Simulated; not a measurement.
**Ta2O5: a short molecular-dynamics run**

What does Ta2O5 do over 30 steps of 0.5 fs under a Langevin thermostat and barostat at 1200 K and 0 GPa? The cell is a distorted structure of 7 atoms, taken as it stands, without a relaxation.

Program: an electronic-structure code. Level of theory: DFT PBE, plane waves, PAW, scalar-relativistic, no spin polarisation. These are calculated values, not measurements.

## Step 1: The structure to begin with

The cell holds 7 atoms (O5Ta2): a = 3.394 Å, b = 3.498 Å, c = 5.726 Å, α = 75.27°, β = 77.25°, γ = 82.38°.

Structure file:

```cif
data_structure
_symmetry_space_group_name_H-M 'P 1'
_symmetry_Int_Tables_number 1
_cell_length_a 3.3936
_cell_length_b 3.4980
_cell_length_c 5.7265
_cell_angle_alpha 75.274
_cell_angle_beta 77.250
_cell_angle_gamma 82.379
_cell_volume 63.91
loop_
_atom_site_label
_atom_site_type_symbol
_atom_site_fract_x
_atom_site_fract_y
_atom_site_fract_z
_atom_site_occupancy
Ta1 Ta 0.22697 0.20818 0.73682 1
Ta2 Ta 0.81113 0.77663 0.26704 1
O1 O 0.36020 0.01843 0.07968 1
O2 O 0.97253 0.64989 0.91733 1
O3 O 0.79020 0.41502 0.67187 1
O4 O 0.61880 0.19205 0.31062 1
O5 O 0.22462 0.78838 0.48327 1
```

## Step 2: Dynamics

The input, input.yaml:

```yaml
crystal:
  lattice:
    - [2.55781979, 2.23002873, 0.02717947]
    - [2.62820013, -2.30828868, -0.02386049]
    - [1.81097947, -0.08777893, -5.43186997]
  atoms:
    - { symbol: Ta, position: [0.22696645, 0.20817833, 0.73681684] }
    - { symbol: Ta, position: [0.8111327, 0.77662831, 0.26703802] }
    - { symbol: O, position: [0.36019617, 0.01843085, 0.07967557] }
    - { symbol: O, position: [0.97252835, 0.64988505, 0.91733228] }
    - { symbol: O, position: [0.79020439, 0.41501955, 0.67187145] }
    - { symbol: O, position: [0.61880003, 0.19205488, 0.31062134] }
    - { symbol: O, position: [0.22462406, 0.78837754, 0.48327498] }
kpoints:
  mp_grid: { grid: [4, 4, 3] }
magnetization:
  spin_polarized: false
scf:
  occupations: { method: fermi_dirac, width: 0.05 }
hamiltonian:
  pseudopotentials: { kind: paw }
  xc: pbe
basis:
  ecutwfc: 420
md:
  timestep: 0.5
  n_steps: 30
  ensemble: npt_langevin
  temperature: 1200.0
  initial_velocities: maxwell_boltzmann
  seed: 447455
  pressure: 0.0
```

Command:

```sh
$ dft run input.yaml --threads 2 --pin off --max-ram 2560MiB --backend cpu --events-out ev --progress --plain --runs-dir out
```

Before running it: what results should come out? Wanted: temperature, first and last step; temperature, second half; potential energy, second half; largest change of the conserved energy; volume, first and last step; mean square displacement, second half.

**Answer**, as computed:

| quantity | value |
| --- | --- |
| length | 30 steps of 0.5 fs |
| temperature, first and last step | 1029 and 1775 K |
| temperature, second half | mean 3995 K, from 1775 to 5300 K |
| potential energy, second half | -633 meV/atom from the start |
| largest change of the conserved energy | 1.36 meV/atom |
| volume, first and last step | 9.13 and 10.11 Å³/atom |
| mean square displacement, second half | O 0.079, Ta 0.001 Å² |

Against a set 1200 K the second half averages 3995 K, going from 5222 to 1775 K over that half. The conserved energy strays from its start by at most 1.36 meV/atom, 0.3 % of the mean kinetic energy, which is good for a step of 0.5 fs. The farthest move is 0.57 Å against a mean nearest distance of 1.6 Å: a large displacement, and the run is too short to tell whether atoms leave their places. The volume changes by +10.7 % from first to last step, and is still moving at the end, so it is no equilibrium value. 15 fs on 7 atoms is far too short and small for converged averages. The k-mesh is coarse.

Timing: the run behind this (7 atoms in its input) needed 61 s (wall time) on 2 threads of Arm Neoverse V2. The host was shared, and the program was a development build.
